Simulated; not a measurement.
`CCC(N)=O` + H₂ → `CCC=O` + NH₃ at 298.15 K and 1 bar (hydrogenolysis of a C–N bond).

Computed with an electronic-structure code on PBE0-D4/def2-TZVP structures; ΔE is electronic, products minus reactants. CBS: MP2 limit from def2 TZ/QZ plus the TZ coupled-cluster correction, frozen cores. This one scheme is used for every species. Each species was taken in one conformer, which may not be the lowest.

```tsv
species	CCSD(T)/CBS energy (Eh)	H − E (kJ/mol)	S (J/(mol·K))
`CCC(N)=O`	-248.26562	288.1	333.0
H₂	-1.17544	35.1	130.4
`CCC=O`	-192.92825	237.6	296.7
NH₃	-56.50880	100.5	192.4
```

H − E and S are ideal-gas, rigid-rotor, harmonic terms from PBE0-D4/def2-TZVP, for one conformer and one mirror image of each species. For small species the MP2-based limit differs from directly extrapolated CCSD(T) by up to some mEh (0.8 for H₂); such offsets cancel only in part. 1 Eh = 2625.50 kJ/mol, R = 8.31446 J/(mol·K).

**Question.** By hand: ΔE, ΔH, ΔS and ΔG.

**Answer.** ΔE = (-192.92825) + (-56.50880) − (-248.26562) − (-1.17544) = 0.00401 Eh = 10.5 kJ/mol. Δ(H − E) = 237.6 + 100.5 − 288.1 − 35.1 = 14.9, so ΔH = 25.4 kJ/mol. ΔS = 296.7 + 192.4 − 333.0 − 130.4 = 25.7 J/(mol·K). ΔG = 25.4 − 298.15 × (25.7)/1000 = 17.7 kJ/mol.

**Question.** By hand: the equilibrium constant, and the temperature at which ΔG would vanish if ΔH and ΔS stayed fixed.

**Answer.** log₁₀ K = −ΔG/(RT ln 10) = -3.1. ΔG = 0 at ΔH/ΔS = 988 K.

ΔH outweighs TΔS. A doubt of 5 kJ/mol in ΔE shifts log₁₀ K by 0.9 here. Other conformers and mirror images would add mixing entropy, several J/(mol·K) or more a flexible species. Modes under 60 cm⁻¹, often nearly free rotors, make the harmonic entropy too high. These are equilibria of isolated gas molecules and say nothing of rates. Largest T1 diagnostic: 0.013 (customary marks: 0.02 for closed shells, 0.045 for open ones).

Wall times of runs on species here (2 to 12 atoms): PBE0-D4/def2-TZVP relaxation (4 runs), 0.15 to 93 s each; PBE0-D4/def2-TZVP vibrational analysis (4 runs), 0.15 s to 2.3 min each. They ran on 2 to 4 threads of various AMD EPYC and Arm Neoverse processors (where recorded). Some hosts were shared, and the program was a development build.
